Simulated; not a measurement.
## Two states of NiF2

```
F Ni
1.0
     4.69444    0.00000    0.00000
     0.00000    4.69444    0.00000
     0.00000    0.00000    3.19772
F Ni
4 2
Direct
  0.30460 0.30460 0.00000
  0.19540 0.80460 0.50000
  0.69540 0.69540 0.00000
  0.80460 0.19540 0.50000
  0.00000 0.00000 0.00000
  0.50000 0.50000 0.50000
```

Method: r2SCAN, with U_eff = 2.27 eV on Ni d (all-electron-ortho-atomic projectors); PAW, plane waves to 500 eV, 5×5×7 Γ-centred mesh, fermi-dirac occupations (width 0.1 eV), atoms fixed. The cell carries a charge of -2 e on a uniform background.

State A: Ni5 down, Ni6 up (collinear spin). State B: Ni5 up, Ni6 up (collinear spin).

Problem. Compare the two self-consistent states.

Solution. State A is lower by 1.2 meV an atom at zero smearing. So small a gap isn't resolved on this mesh where a state is a metal.

```csv
state,free energy (meV/atom),largest moment in a small sphere (μB),net moment (μB/cell),gap on mesh (eV),pressure (GPa),largest force (eV/Å)
A,0.0,0.92,0.00,semimetal,n/a,1.02
B,1.2,0.92,2.03,semimetal,n/a,1.01
```

Origin: a known structure type with other elements, at an estimated volume, so it need not be a known compound. Caveats: another magnetic order, which this cell may not hold, can open a gap; charged cell with a uniform background.

Run times: of two timed runs behind this (inputs of 6 atoms), the shorter needed 62 s of wall time and the longer 4.7 min, on one thread (processor not recorded). The program was a development build.
